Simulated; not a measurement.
**A free-standing layer: Mo2C (1T layer)**

A guessed layer is relaxed in its plane on PAW files, symmetry kept. The start:

```yaml
crystal:
  lattice:
    - [3.12800, 0.00000, 0.00000]
    - [-1.56400, 2.70893, 0.00000]
    - [0.00000, 0.00000, 22.00000]
  atoms:
    - { symbol: C, position: [0.00000, 0.00000, 0.50000] }
    - { symbol: Mo, position: [0.33333, 0.66667, 0.56273] }
    - { symbol: Mo, position: [0.66667, 0.33333, 0.43727] }
```

Level of theory: DFT with PBEsol, scalar-relativistic, in the program; a Γ-centred 15×15×1 k mesh, Fermi–Dirac smearing of 0.05 eV, no spin polarisation. LAPW: all electrons, basis error target 1 meV/atom; PAW: frozen-core files, cutoff 420 eV.

The relaxation takes a 15×15×1 mesh and no images along the normal. Single points take 16 Å of vacuum and a dipole correction. Whether the layer is stable against distortions or other structures wasn't tested.

The PAW files were made under PBE. Where bands touch without spin–orbit coupling, it can open a gap.

Q: What geometry does it relax to?

A: a = 2.973 Å, 2.304 Å between the outer atoms, shortest distance 2.067 Å. LAPW, relaxing on from there, ends at a = 2.973 Å. The cell:
```
C Mo
1.0
     2.97252    0.00000    0.00000
    -1.48626    2.57428    0.00000
     0.00000    0.00000   18.30450
C Mo
1 2
Cartesian
  0.0000 0.0000 9.1523
  0.0000 1.7162 10.3045
  1.4863 0.8581 8.0000
```

Q: What are its gap and its levels against the vacuum?

A: LAPW: no gap, work function 4.95 eV. PAW: no gap, work function 4.95 eV.

Q: How does its energy compare with the elements (C graphite, Mo bcc)?

A: It lies at +0.857 eV/atom by LAPW and +0.857 eV/atom by PAW. The functional lacks long-range dispersion, which matters for the layered or molecular reference states.

Q: What changes if relativity is switched off, at the same positions?

A: LAPW then gives: no gap, work function 4.85 eV.

Q: A field of 0.2 V/Å is applied along the normal, atoms held. What follows?

A: LAPW finds an induced dipole of 0.0542 e·Å a cell (PAW 0.0543), that is 6.41 Å for 4πα over the area, against 2.30 Å between the outer atoms; the gap is zero (PAW zero).

Q: Both vectors of the plane are scaled by 1.06, heights and fractions held. What does LAPW give?

A: The energy rises by 174.8 meV/atom, the mean stress in the plane is -15.7 N/m (positive in compression), and the sheet is: no gap, work function 4.77 eV. Read as harmonic, ΔE/(A·ε²) = C11 + C12 ≈ 300 N/m with the atoms clamped, a rough figure, since a strain of this size isn't harmonic.

Timing: 9 timed runs behind this (inputs of 3 atoms) took 7.2 to 76 s of wall time each (median 48 s), on one thread of Intel Xeon 6975P-C (Granite Rapids). Launch command: `dft run input.yaml --threads 1 --pin off --max-ram 3584MiB --backend cpu --events-out ev --progress --plain --runs-dir out`. The hosts were shared with other jobs. The program was a development build.
